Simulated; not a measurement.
Ordered cells of Ga(P,As) on the zincblende lattice and the end members GaP and GaAs in the same lattice type (20.24 and 22.74 Å³ an atom), all relaxed with r2SCAN in a plane-wave code; x is the share of As. Simulated, non-magnetic, generated structures, which need not be known phases.

- Ga4AsP3 (Pmm2, 8 atoms): the symmetry is Pmm2 (No. 25, orthorhombic); a = 3.894 Å, b = 7.785 Å, c = 5.500 Å in the conventional setting, 20.84 Å³ an atom. P is surrounded by 4 Ga at 2.37 Å; Ga is surrounded by 3 P at 2.36–2.37 Å and 1 As at 2.44 Å; P is surrounded by 4 Ga at 2.36–2.37 Å; Ga is surrounded by 4 P at 2.37 Å; As is surrounded by 4 Ga at 2.42–2.44 Å; Ga is surrounded by 2 P at 2.37 Å and 2 As at 2.42 Å.
- Ga2AsP (R3m, 4 atoms): it is trigonal, R3m (No. 160); a = 3.930 Å, c = 19.260 Å in the conventional setting, 21.47 Å³ an atom. Around P lie 4 Ga at 2.36–2.39 Å; around As lie 4 Ga at 2.42–2.45 Å; around Ga lie 3 P at 2.39 Å and 1 As at 2.45 Å; around Ga lie 1 P at 2.36 Å and 3 As at 2.42 Å.
- Ga2AsP (P-4m2, 8 atoms): space group P-4m2 (No. 115), tetragonal; conventional cell a = 3.932 Å, c = 11.104 Å, 21.46 Å³ an atom. P is surrounded by 4 Ga at 2.38 Å; Ga is surrounded by 4 P at 2.38 Å; Ga is surrounded by 2 P at 2.38 Å and 2 As at 2.44 Å; As is surrounded by 4 Ga at 2.43–2.44 Å; Ga is surrounded by 4 As at 2.43 Å.
- Ga4As3P (I-42m, 8 atoms): it is tetragonal, I-42m (No. 121); conventional cell a = 5.612 Å, c = 11.221 Å, 22.09 Å³ an atom. P has 4 Ga at 2.38 Å; Ga has 1 P at 2.38 Å and 3 As at 2.44–2.46 Å; As has 4 Ga at 2.44 Å; As has 4 Ga at 2.46 Å.

Q: How far does each cell lie from the end members in energy and in volume?

A:

| cell | x | energy above the end members (meV/atom) | volume against the straight line (%) |
| --- | --- | --- | --- |
| Ga4AsP3 (Pmm2, 8 atoms) | 0.250 | +5 | -0.1 |
| Ga2AsP (R3m, 4 atoms) | 0.500 | +9 | -0.1 |
| Ga2AsP (P-4m2, 8 atoms) | 0.500 | +9 | -0.1 |
| Ga4As3P (I-42m, 8 atoms) | 0.750 | +2 | -0.1 |

The energies are static r2SCAN values for these orderings, counted from the weighted end members.

Cost: 26 timed runs behind this (inputs of 2 to 8 atoms) needed 1.1 s to 2 min of wall time each (median 22 s), on 2 to 4 threads of various AMD EPYC, Arm Neoverse and Intel Xeon processors. For example: r2SCAN single point (6 runs), 1.5 to 38 s each; r2SCAN relaxation (6 runs), 4.4 s to 2 min each. Launch command of the longest: `dft run input.yaml --threads 4 --pin off --max-ram 6451MiB --backend cpu --events-out ev --progress --plain --runs-dir out`. The times give a sense of scale, and aren't a controlled comparison. The hosts were shared, so the times are rough. The program was a development build.
